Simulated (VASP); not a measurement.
SrO: relaxation of the atoms with PBE

The system is SrO, a slab with vacuum.

```
Sr O
1.0
     3.67881    0.00000    0.00000
     0.00000    3.67881    0.00000
     0.00000    0.00000   21.80393
Sr O
4 4
Direct
  0.00000 0.00000 0.32104
  0.50000 0.50000 0.44035
  0.00000 0.00000 0.55965
  0.50000 0.50000 0.67896
  0.50000 0.50000 0.32104
  0.00000 0.00000 0.44035
  0.50000 0.50000 0.55965
  0.00000 0.00000 0.67896
```

The cell was built by a generator and needn't be a form met in nature.

```yaml
Program: VASP 6.6.1
Task: relaxation of the atoms
Functional: PBE
Potentials_or_basis: VASP PAW PBE potentials, release 64 (Sr_sv, O)
Cutoff: 700 eV
k_mesh: 7 × 7 × 1
Occupations: gaussian, width 0.03 eV
Spin: no spin polarisation
Dipole_correction: yes
Further_INCAR_settings: ALGO = Normal; EDIFF = 1e-07; IBRION = 2; EDIFFG = -0.01; NSW = 90
```

```yaml
Energy_gained_by_relaxing: 5.2 meV/atom
Ionic_steps: 11
Largest_force_after_relaxing: 0.005 eV/Å
Band_gap_on_the_k_mesh: 2.38 eV, direct
```

Forces on the atoms (eV/Å):
```
Sr   0.000  0.000  0.002
Sr   0.000  0.000 -0.005
Sr   0.000  0.000  0.005
Sr   0.000  0.000 -0.002
O    0.000  0.000  0.003
O    0.000  0.000 -0.001
O    0.000  0.000  0.001
O    0.000  0.000 -0.003
```

The path:
```
step  energy change (eV)  largest force (eV/Å)  pressure (GPa)
   1              0.0000                0.3833           -1.37
   2             -0.0168                0.2499           -1.36
   3             -0.0292                0.1992           -1.33
   4             -0.0366                0.1328           -1.25
   5             -0.0384                0.0770           -1.19
   6             -0.0394                0.0346           -1.14
   7             -0.0396                0.0445           -1.11
   8             -0.0402                0.0363           -1.09
   9             -0.0412                0.0130           -1.02
  10             -0.0412                0.0120           -1.00
  11             -0.0413                0.0055           -0.99
```

Final structure:
```xyz
8
Lattice="3.6788 0.0000 0.0000 0.0000 3.6788 0.0000 0.0000 0.0000 21.8039" Properties=species:S:1:pos:R:3 pbc="T T T"
Sr    0.0000    0.0000    7.0299
Sr    1.8394    1.8394    9.5974
Sr    0.0000    3.6788   12.2065
Sr    1.8394    1.8394   14.7740
O     1.8394    1.8394    7.0907
O     0.0000    0.0000    9.5627
O     1.8394    1.8394   12.2413
O     0.0000    0.0000   14.7132
```

Levels at points of the mesh, in eV from the valence-band top:
```
           k point  band 29  band 30  band 31  band 32  band 33  band 34  band 35  band 36
(0.00, 0.00, 0.00)    -0.02    -0.02     0.00     0.00     2.38     2.60     3.31     3.77
```

It took 13 min on 2 MPI ranks on Intel(R) Xeon(R) Platinum 8488C (Sapphire Rapids), with other jobs on the host, peak memory 0.58 GiB a rank.

A hybrid or GW would open this gap; PBE tends to underestimate it.
